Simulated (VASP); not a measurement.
Here is a VASP 6.6.1 calculation.

INCAR

```
ALGO     = Normal         # electronic algorithm
EDIFF    = 1E-6           # SCF threshold, eV
EDIFFG   = -0.01          # ionic threshold
ENCUT    = 520            # plane-wave cutoff, eV
GGA      = PE             # functional
IBRION   = 2              # ionic algorithm
ISIF     = 3              # what is computed and relaxed
ISMEAR   = 0              # smearing method
KPAR     = 8            
LASPH    = T              # aspherical terms in the spheres
LCHARG   = F              # write CHGCAR
LREAL    = F              # projectors in reciprocal space
LWAVE    = F              # write WAVECAR
NELM     = 120            # most SCF steps
NSW      = 90             # ionic steps
PREC     = Accurate       # precision mode
SIGMA    = 0.03           # smearing width, eV
```

KPOINTS

```
k-points
0
Gamma
  8 8 8
```

Contents of POSCAR:

```
AlGaN2
1.0
   -2.2410000000      2.2410000000      4.4790000000
    2.2410000000     -2.2410000000      4.4790000000
    2.2410000000      2.2410000000     -4.4790000000
Al Ga N
2 2 4
Direct
    0.0000000000      0.0000000000      0.0000000000
    0.7500000000      0.2500000000      0.5000000000
    0.2500000000      0.7500000000      0.5000000000
    0.5000000000      0.5000000000      0.0000000000
    0.3750000000      0.8884984400      0.0134984400
    0.8750000000      0.3615015600      0.9865015600
    0.6384984400      0.6250000000      0.5134984400
    0.1115015600      0.1250000000      0.4865015600
```

Potentials or basis: VASP PAW PBE potentials, release 64 (Al, Ga_d, N).

The run is started by

```sh
$ cat potpaw_PBE.64/Al/POTCAR potpaw_PBE.64/Ga_d/POTCAR potpaw_PBE.64/N/POTCAR > POTCAR
$ mpirun -np 8 vasp_std > vasp.out
```

Task: Estimate the band gap on the k mesh.

Result: 2.71 eV, direct.

Task: Predict the relaxed cell.

Result: a = 5.480 Å, b = 5.480 Å, c = 5.480 Å, α = 131.82°, β = 131.82°, γ = 70.51°.

Task: Estimate the relaxed volume.

Result: 11.19 Å³/atom.

Task: What does it give for the space group after relaxing (to 0.05 Å)?

Result: I-42d (No. 122).

Step by step:
| step | energy change (eV) | largest force (eV/Å) | pressure (GPa) | volume (Å³) |
| --- | --- | --- | --- | --- |
| 1 | 0.0000 | 0.0275 | -0.87 | 89.98 |
| 2 | -0.0004 | 0.0011 | 0.79 | 89.18 |
| 3 | -0.0012 | 0.0128 | 0.02 | 89.54 |
| 4 | -0.0012 | 0.0118 | 0.07 | 89.53 |
| 5 | -0.0013 | 0.0002 | 0.02 | 89.54 |

A k mesh can miss the band edges. A hybrid or GW would open this gap; PBE tends to underestimate it.

Timing: the PBE cell relaxation behind this (8 atoms in its input) needed 2.2 min (wall time) on 8 MPI ranks of Intel Xeon Platinum 8488C (Sapphire Rapids). The host was shared with other jobs.
